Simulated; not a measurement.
An ordered 8-atom cell of Ga2SbP on the wurtzite lattice (Pmn2_1): a relaxation of cell and atoms in a plane-wave code (PBE). The starting cell was estimated from covalent radii.

```yaml
crystal:
  lattice:
    - [3.9552727373, 0.0, 0.0]
    - [0.0, 6.8507333388, 0.0]
    - [0.0, 0.0, 6.4589603801]
  atoms:
    - { symbol: P, position: [0.0, 0.9166666667, 0.0] }
    - { symbol: Sb, position: [0.5, 0.4166666667, 0.0] }
    - { symbol: P, position: [0.5, 0.0833333333, 0.5] }
    - { symbol: Sb, position: [0.0, 0.5833333333, 0.5] }
    - { symbol: Ga, position: [0.0, 0.9166666667, 0.375] }
    - { symbol: Ga, position: [0.5, 0.4166666667, 0.375] }
    - { symbol: Ga, position: [0.5, 0.0833333333, 0.875] }
    - { symbol: Ga, position: [0.0, 0.5833333333, 0.875] }
kpoints:
  mp_grid: { grid: [6, 4, 4] }
hamiltonian:
  xc: pbe
scf:
  occupations: { method: fermi_dirac, width: 0.02 }
relax:
  f_tol: 0.005
  cell: {}
```

The trajectory has 8 recorded frames, each with fractional positions and then forces in eV/Å along x, y and z. Some frames, the last among them, repeat a geometry solved again on a basis re-selected at its cell; pressure is positive in compression.

Step 1: energy 0.0 meV/atom from step 1, largest force component 2.187 eV/Å, pressure +13.02 GPa; a = 3.955 Å, b = 6.851 Å, c = 6.459 Å, α = 90.00°, β = 90.00°, γ = 90.00°
```
P  0.0000 0.9167 0.0000     0.000  -0.006  -0.057
Sb 0.5000 0.4167 0.0000     0.000  -0.004   0.050
P  0.5000 0.0833 0.5000     0.000   0.006  -0.057
Sb 0.0000 0.5833 0.5000     0.000   0.004   0.050
Ga 0.0000 0.9167 0.3750     0.000   2.187  -0.780
Ga 0.5000 0.4167 0.3750     0.000  -2.166   0.787
Ga 0.5000 0.0833 0.8750     0.000  -2.187  -0.780
Ga 0.0000 0.5833 0.8750     0.000   2.166   0.787
```

Step 2: energy -207.0 meV/atom from step 1, largest force component 0.312 eV/Å, pressure +0.98 GPa; a = 4.113 Å, b = 7.088 Å, c = 6.778 Å, α = 90.00°, β = 90.00°, γ = 90.00°
```
P  0.0000 0.9251 0.0009     0.000  -0.089  -0.115
Sb 0.5000 0.4082 0.0012     0.000   0.039  -0.082
P  0.5000 0.0749 0.5009     0.000   0.089  -0.115
Sb 0.0000 0.5918 0.5012     0.000  -0.039  -0.082
Ga 0.0000 0.9404 0.3629     0.000  -0.043  -0.115
Ga 0.5000 0.3943 0.3850     0.000  -0.157   0.312
Ga 0.5000 0.0596 0.8629     0.000   0.043  -0.115
Ga 0.0000 0.6057 0.8850     0.000   0.157   0.312
```

Task: Estimate where the relaxation ends.

Result:
Step 3: energy -212.4 meV/atom from step 1, largest force component 0.091 eV/Å, pressure +0.11 GPa; a = 4.106 Å, b = 7.202 Å, c = 6.771 Å, α = 90.00°, β = 90.00°, γ = 90.00°
```
P  0.0000 0.9270 0.9953     0.000  -0.032  -0.005
Sb 0.5000 0.4080 0.0046     0.000   0.091  -0.033
P  0.5000 0.0730 0.4953     0.000   0.032  -0.005
Sb 0.0000 0.5920 0.5046     0.000  -0.091  -0.033
Ga 0.0000 0.9359 0.3574     0.000   0.024  -0.052
Ga 0.5000 0.3905 0.3927     0.000  -0.032   0.090
Ga 0.5000 0.0641 0.8574     0.000  -0.024  -0.052
Ga 0.0000 0.6095 0.8927     0.000   0.032   0.090
```

Step 4: energy -212.9 meV/atom from step 1, largest force component 0.019 eV/Å, pressure -0.06 GPa; a = 4.129 Å, b = 7.188 Å, c = 6.767 Å, α = 90.00°, β = 90.00°, γ = 90.00°
```
P  0.0000 0.9289 0.9939     0.000   0.009   0.013
Sb 0.5000 0.4110 0.0054     0.000  -0.002  -0.006
P  0.5000 0.0711 0.4939     0.000  -0.009   0.013
Sb 0.0000 0.5890 0.5054     0.000   0.002  -0.006
Ga 0.0000 0.9344 0.3560     0.000  -0.009  -0.019
Ga 0.5000 0.3890 0.3947     0.000  -0.011   0.012
Ga 0.5000 0.0656 0.8560     0.000   0.009  -0.019
Ga 0.0000 0.6110 0.8947     0.000   0.011   0.012
```

Step 5: energy -213.0 meV/atom from step 1, largest force component 0.019 eV/Å, pressure -0.04 GPa; a = 4.127 Å, b = 7.175 Å, c = 6.778 Å, α = 90.00°, β = 90.00°, γ = 90.00°
```
P  0.0000 0.9301 0.9935     0.000   0.002   0.006
Sb 0.5000 0.4116 0.0063     0.000   0.001  -0.019
P  0.5000 0.0699 0.4935     0.000  -0.002   0.006
Sb 0.0000 0.5884 0.5063     0.000  -0.001  -0.019
Ga 0.0000 0.9336 0.3548     0.000  -0.010   0.008
Ga 0.5000 0.3881 0.3953     0.000   0.006   0.005
Ga 0.5000 0.0664 0.8548     0.000   0.010   0.008
Ga 0.0000 0.6119 0.8953     0.000  -0.006   0.005
```

Step 6: energy -213.0 meV/atom from step 1, largest force component 0.008 eV/Å, pressure -0.01 GPa; a = 4.128 Å, b = 7.176 Å, c = 6.773 Å, α = 90.00°, β = 90.00°, γ = 90.00°
```
P  0.0000 0.9302 0.9938     0.000   0.002   0.000
Sb 0.5000 0.4118 0.0058     0.000  -0.004  -0.001
P  0.5000 0.0698 0.4938     0.000  -0.002   0.000
Sb 0.0000 0.5882 0.5058     0.000   0.004  -0.001
Ga 0.0000 0.9335 0.3553     0.000  -0.008   0.003
Ga 0.5000 0.3879 0.3951     0.000   0.002  -0.002
Ga 0.5000 0.0665 0.8553     0.000   0.008   0.003
Ga 0.0000 0.6121 0.8951     0.000  -0.002  -0.002
```

Step 7: energy -213.0 meV/atom from step 1, largest force component 0.004 eV/Å, pressure 0.00 GPa; a = 4.128 Å, b = 7.176 Å, c = 6.773 Å, α = 90.00°, β = 90.00°, γ = 90.00°
```
P  0.0000 0.9303 0.9939     0.000   0.000   0.001
Sb 0.5000 0.4120 0.0057     0.000   0.003   0.000
P  0.5000 0.0697 0.4939     0.000   0.000   0.001
Sb 0.0000 0.5880 0.5057     0.000  -0.003   0.000
Ga 0.0000 0.9332 0.3554     0.000   0.004  -0.002
Ga 0.5000 0.3878 0.3950     0.000  -0.002   0.000
Ga 0.5000 0.0668 0.8554     0.000  -0.004  -0.002
Ga 0.0000 0.6122 0.8950     0.000   0.002   0.000
```

Step 8: energy -213.9 meV/atom from step 1, largest force component 0.004 eV/Å, pressure +0.02 GPa; a = 4.128 Å, b = 7.176 Å, c = 6.773 Å, α = 90.00°, β = 90.00°, γ = 90.00°
```
P  0.0000 0.9303 0.9939     0.000   0.000   0.001
Sb 0.5000 0.4120 0.0057     0.000   0.003   0.000
P  0.5000 0.0697 0.4939     0.000   0.000   0.001
Sb 0.0000 0.5880 0.5057     0.000  -0.003   0.000
Ga 0.0000 0.9332 0.3554     0.000   0.004  -0.002
Ga 0.5000 0.3878 0.3950     0.000  -0.002   0.001
Ga 0.5000 0.0668 0.8554     0.000  -0.004  -0.002
Ga 0.0000 0.6122 0.8950     0.000   0.002   0.001
```

In 7 steps the volume changed by +14.6 %; between the first SCF and the last, each on a basis chosen for its cell, the energy fell by 214 meV an atom. At the end: the symmetry is Pmn2_1 (No. 31, orthorhombic); conventional cell a = 4.128 Å, b = 7.176 Å, c = 6.773 Å, 25.08 Å³ an atom. P is surrounded by 4 Ga at 2.38–2.47 Å; Sb is surrounded by 4 Ga at 2.62–2.68 Å; Ga is surrounded by 3 P at 2.45–2.47 Å and 1 Sb at 2.68 Å; Ga is surrounded by 1 P at 2.38 Å and 3 Sb at 2.62–2.64 Å.

Run as `dft run input.yaml --threads 4 --pin off --max-ram 6451MiB --backend cpu --events-out ev --progress --plain --runs-dir out`. It took 73 s on 4 threads of Arm Neoverse V2 (shared host), load about 0.9 per core; peak host memory 0.71 GiB.

These are computed values for a spin-unpolarised cell that may be hypothetical; none is a measurement.
